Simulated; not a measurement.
ThMg2: Hubbard U by linear response, PBE +U (Th: self-consistent) (computed with an electronic-structure code, plane waves, PAW)

Space group Fd-3m:1 (No. 227). a = 8.570 Å, b = 8.570 Å, c = 8.570 Å, α = 90.00°, β = 90.00°, γ = 90.00°
```
atom  site  symmetry       x       y       z
  Th    8a      -43m  0.2500  0.2500  0.2500
  Mg   16d      .-3m  0.1250  0.6250  0.1250
```

Launched as:

```bash
dft run input.yaml --threads 8 --pin off --max-ram 12288MiB --backend cpu --events-out ev --progress --plain --runs-dir out
```

input.yaml:

```yaml
crystal:
  lattice:
    - [0.0, 4.2849972928, 4.2849972928]
    - [4.2849972928, 0.0, 4.2849972928]
    - [4.2849972928, 4.2849972928, 0.0]
  atoms:
    - { symbol: Th, position: [0.75, 0.75, 0.75] }
    - { symbol: Th, position: [0.5, 0.5, 0.5] }
    - { symbol: Mg, position: [0.125, 0.125, 0.125] }
    - { symbol: Mg, position: [0.625, 0.125, 0.125] }
    - { symbol: Mg, position: [0.125, 0.625, 0.125] }
    - { symbol: Mg, position: [0.125, 0.125, 0.625] }
basis:
  ecutwfc: 420
  ecutrho_ratio: 4
kpoints:
  mp_grid: { grid: [6, 6, 6] }
hamiltonian:
  xc: pbe
  hubbard:
    sites: [{ species: Th, l: f, u_eff: self-consistent }]
    lr: { qmesh: [2, 2, 2], max_cycles: 8 }
scf:
  occupations: { method: gaussian, width: 0.05 }
output:
  forces: true
  stress: true
  eigenvalues: true
  populations: true
  hubbard: { sites: [{ species: Th, l: f }] }
  dos: { projected: true, de: 0.02 }
  write_density: true
  write_potential: true
  elf: true
  volumetric_format: npy
```

Output (shortened):

```
Th: projections on atomic orbitals take those of the free atom [Xe 4f14 5d10] 5f0 6s2 6p6 6d2 7s2, of charge +0.00 (hamiltonian.pseudopotentials.projection_atoms); the dataset's partial waves leave at most 9.8e-5 of an orbital's norm unspanned inside its sphere
Mg: projections on atomic orbitals take those of the free atom [He] 2s2 2p6 3s2, of charge +0.00 (hamiltonian.pseudopotentials.projection_atoms); the dataset's partial waves leave at most 2.0e-8 of an orbital's norm unspanned inside its sphere
Engine: dft, aarch64-unknown-linux-gnu
davidson cushion auto → on  (block headroom 7 < Hubbard manifold empty extent 14; pin scf.eigensolver.cushion to override)
LR-U cycle 1: input U_eff = [0.000, 0.000] eV
Crystal: 6 atoms, lattice volume = 157.355 Å³
[…]
LR-U cycle 1: largest |computed − input| of the U and V asked for = 1.4462 eV
LR-U cycle 2: input U_eff = [1.446, 1.446] eV
LR-U cycle 2: largest |computed − input| of the U and V asked for = 0.2160 eV
LR-U cycle 3: input U_eff = [1.230, 1.230] eV
LR-U cycle 3: largest |computed − input| of the U and V asked for = 0.0318 eV
LR-U cycle 4: input U_eff = [1.262, 1.262] eV
LR-U cycle 4: largest |computed − input| of the U and V asked for = 0.0048 eV
LR-U result after 4 cycle(s), on the 2×2×2 q mesh at shift [0, 0, 0]:
[…]
Internal energy: -34162.067782 eV  (E = F + TS)
E sigma→0 (E₀):  -34162.073336 eV
Entropy (-TS):   -0.011107 eV (-1.851 meV/atom)
Fermi energy:    9.602908 eV
--- Forces (eV/Å), atoms counted from 1 ---
  atom   1  Th     0.00000000     0.00000000     0.00000000
  atom   2  Th     0.00000000     0.00000000     0.00000000
  atom   3  Mg    -0.00000000     0.00000000     0.00000000
  atom   4  Mg    -0.00000000    -0.00000000     0.00000000
  atom   5  Mg    -0.00000000     0.00000000    -0.00000000
  atom   6  Mg    -0.00000000    -0.00000000     0.00000000
--- Stress (GPa, compression-positive) ---
        0.225938       0.000000      -0.000000
        0.000000       0.225938      -0.000000
       -0.000000       0.000000       0.225938
  P = ⅓ Tr σ = 0.2259 GPa (2.259 kbar)
--- Löwdin populations: 6 sites ---
  site symbol       q [e]
     0     Th     13.2067
     1     Th     13.2067
     2     Mg      9.0714
     3     Mg      9.0714
     4     Mg      9.0714
     5     Mg      9.0714
  spilling = 0.020331 (of n_electrons = 64.000000)
--- Occupation matrices: 2 shells (run DFT+U table (all-electron-ortho-atomic); ε = 1.46e-3) ---
  Th0 f_5F: site group Td (-43m)
  Th0 f_5F -      Tr n = 0.1330  λ = 0.010 0.018 0.018 0.018 0.023 0.023 0.023  [xyz 1.00 (A1 1.00) A1(1.00) | 3× z3 0.33 (T2 1.00) T2(1.00) | 3× z(x2-y2) 0.33 (T1 1.00) T1(1.00)]
  Th1 f_5F: site group Td (-43m)
  Th1 f_5F -      Tr n = 0.1330  λ = 0.010 0.018 0.018 0.018 0.023 0.023 0.023  [xyz 1.00 (A1 1.00) A1(1.00) | 3× z3 0.33 (T2 1.00) T2(1.00) | 3× z(x2-y2) 0.33 (T1 1.00) T1(1.00)]
  Tr n, λ and their labels are of the run-group-symmetrised matrices; stabiliser: 96 of 96 elements of G0×{1,Θ} (closed), max defect 1.1e-16 at τ = 3.1e-4
```

In short: Hubbard U for Th (atom 1) = 1.26 eV from χ0 = -0.188 and χ = -0.152 eV⁻¹; gap on the mesh zero (metallic on this mesh); pressure 0.2 GPa.

Time: 89 s on 8 threads of Arm Neoverse V1, on a shared host, peak memory 1.1 GiB.

Caveats: U wasn't tested against a finer q mesh; a shell that carries U holds about half an electron or less, so its U is sensitive to the projectors and mainly moves empty levels; filled bands differ between k-points; spin–orbit coupling is left out; stress loosely converged; the cell was built from a structure type's sites at the measured volume.
